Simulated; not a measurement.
Input and output of a single-point calculation on Hf3TiO8 on the sites of polar orthorhombic HfO2 (relaxed group P1) (a plane-wave code, HSE06). Cell and atoms come from a relaxation with r2SCAN.

```yaml
crystal:
  lattice:
    - [5.0616747581, -0.076221406, 0.0461491241]
    - [-0.0773462889, 5.0501035917, 0.3634902823]
    - [0.0480112558, 0.3770120686, 5.3031879603]
  atoms:
    - { symbol: Hf, position: [0.2887119074, 0.2398773637, 0.0382262427] }
    - { symbol: Hf, position: [0.2108512793, 0.6786353517, 0.4670973539] }
    - { symbol: Hf, position: [0.7120830932, 0.2314033039, 0.5377481832] }
    - { symbol: Ti, position: [0.7865131077, 0.7108379056, 0.9464147114] }
    - { symbol: O, position: [0.0295915426, 0.3778048012, 0.3071322628] }
    - { symbol: O, position: [0.0456359656, 0.8790198958, 0.1068645229] }
    - { symbol: O, position: [0.4821261346, 0.4944230608, 0.716982922] }
    - { symbol: O, position: [0.5553962778, 1.0001092667, 0.8819031058] }
    - { symbol: O, position: [0.4382061188, 1.0176640818, 0.3750348361] }
    - { symbol: O, position: [0.5362357155, 0.5127083763, 0.2071962185] }
    - { symbol: O, position: [0.984346114, 0.4183002021, 0.8013850959] }
    - { symbol: O, position: [0.9303027436, 0.8912163903, 0.6140145447] }
kpoints:
  mp_grid: { grid: [4, 4, 4] }
  band_path:
    path:
      - [0.0, 0.0, 0.0]
      - [0.0, 0.0, 0.5]
      - [-0.5, 0.0, 0.0]
      - [0.0, -0.5, 0.0]
      - [0.5, -0.5, -0.5]
      - [0.5, -0.5, 0.0]
      - [0.0, -0.5, -0.5]
      - [0.5, 0.0, 0.5]
    npoints: 1
hamiltonian:
  xc: hse06
scf:
  occupations: { method: fixed }
  n_extra_bands: 7
output:
  forces: true
  stress: true
  eigenvalues: true
  write_density: true
  write_potential: true
  elf: true
  volumetric_format: npy
```

In the abridged output below, numbers in square brackets stand for lines, or ends of lines, that were taken out.
```
Pseudopotential: Hf, paw, valence charge 26, recommended cutoff 420 eV (normal)
Pseudopotential: Ti, paw, valence charge 12, recommended cutoff 420 eV (normal)
Pseudopotential: O, paw, valence charge 6, recommended cutoff 420 eV (normal)
Functional definition: HSE06
Crystal: 12 atoms, lattice volume = 134.821 Å³
[1]
Bands: 76, of which v1, the nominal top of the filled ones, is band 69 counted from 1 (68 counted from 0)
Symmetry: 1 space group operations
Space group: P1 (ITA 1)
k-points: 36 of 64 (time reversal used)
[warm-up without exact exchange]
SCF 1 stopped early in 4 iterations: F = -54223.443958 eV  dr2 = 5.72e-4
[exact exchange on]
Exchange kernel: α = 0.2500, screened, ω = 0.2079 Å⁻¹, Wigner–Seitz truncation, v(0) = 1045.7396 eV·Å³, q-mesh 4×4×4
SCF 2 stopped early in 8 iterations: F = -54223.228367 eV  dr2 = 2.22e-5
hybrid outer 1: dexx = +9.904e-2 eV, tail = 3.30e-3 eV
SCF 3 converged in 8 iterations: F = -54223.225438 eV  dr2 = 1.20e-10
hybrid outer 2: dexx = +1.235e-5 eV, tail = 3.99e-7 eV, Δε = 8.98e-3 eV, ΔF = 2.11e-2 eV/Å
SCF 4 converged in 2 iterations: F = -54223.225436 eV  dr2 = 3.41e-9
hybrid outer 3: dexx = +1.416e-8 eV, tail = 9.06e-9 eV, Δε = 1.68e-4 eV, ΔF = 2.49e-4 eV/Å
NSCF: frozen V_eff on 8 k-points
Free energy (F): -54223.225436 eV
[2]
--- Forces (eV/Å), atoms counted from 1 ---
[3]
--- Stress (GPa, compression-positive) ---
       -0.592054      -0.074360       0.056211
       -0.074360      -0.528554       0.103743
        0.056211       0.103743      -0.721013
  P = ⅓ Tr σ = -0.6139 GPa (-6.139 kbar)
--- Band table (eV; the first three rows and the last of 36) ---
[4]
```

The rows of the band table are 0: (0, 0, 0) = Γ, 1: (0, 0, 1/4), 2: (0, 0, -1/2) = X, 35: (-1/2, -1/2, -1/2) = R₂.

Question: Fill in the blanks. They hold the Fermi energy and the band table, the forces, cutoff and plane waves at Γ.

Answer:
```
[1]
Basis set: ecut = 420 eV, 2647 PW (Γ)
[2]
Fermi energy:    11.857664 eV
[3]
  atom   1  Hf      0.00163    -0.05903      0.07071
  atom   2  Hf      0.01405      0.05205    -0.05388
  atom   3  Hf      0.00825    -0.07037      0.03816
  atom   4  Ti      0.04862      0.24350    -0.08401
  atom   5  O       0.01387      0.05023      0.01548
  atom   6  O     -0.19406    -0.17223    -0.12302
  atom   7  O       0.02637    -0.03111      0.03887
  atom   8  O       0.16245    -0.12368    -0.01364
  atom   9  O     -0.03431      0.03423    -0.03482
  atom  10  O       0.08164      0.01556    -0.07804
  atom  11  O     -0.04866      0.15047      0.02708
  atom  12  O     -0.07983    -0.08960      0.19712
[4]
  k-point 0: bands = […, 10.7993, 10.9310, 11.3702, 11.5131, 11.7457, 11.8577, 16.7400, 16.9416, 17.1350, 18.3340, …]
  k-point 1: bands = […, 10.6073, 10.9265, 11.0800, 11.3725, 11.4252, 11.6771, 16.7869, 16.9648, 17.1947, 18.4242, …]
  k-point 2: bands = […, 10.5131, 10.7264, 10.9134, 11.0929, 11.4015, 11.5325, 16.8310, 16.9983, 17.2351, 18.4878, …]
  k-point 35: bands = […, 10.5203, 10.6355, 10.7343, 10.9188, 11.1093, 11.1819, 16.6762, 16.9872, 17.2156, 18.0461, …]
```
Only the leading digits can be foreseen; the rest is this run's record.

The HSE06 gap is indirect, 4.82 eV (Γ to R₂), below the direct gap of 4.88 eV at Γ. Edges are sought over the mesh and the listed points. The mean pressure at these positions is -0.6 GPa, compression counted positive. The stress of a hybrid is loosely converged here. The largest force is 0.29 eV/Å.

Question: What wall time did it need on 1 × NVIDIA H100 80GB HBM3 with 2 threads of AMD EPYC 7R13 Processor (Zen 3), with other jobs on the host, load about 1.3 per core, and how much host memory at the peak?

Answer: About 120 s, with a peak of 4.2 GiB.

All values are calculated for a non-magnetic cell, which may be hypothetical.

Spin-orbit coupling is left out, which matters wherever the heavy atoms make up the band edges.

The meshes of the hybrids are coarse, so their gaps aren't converged to the digits shown.
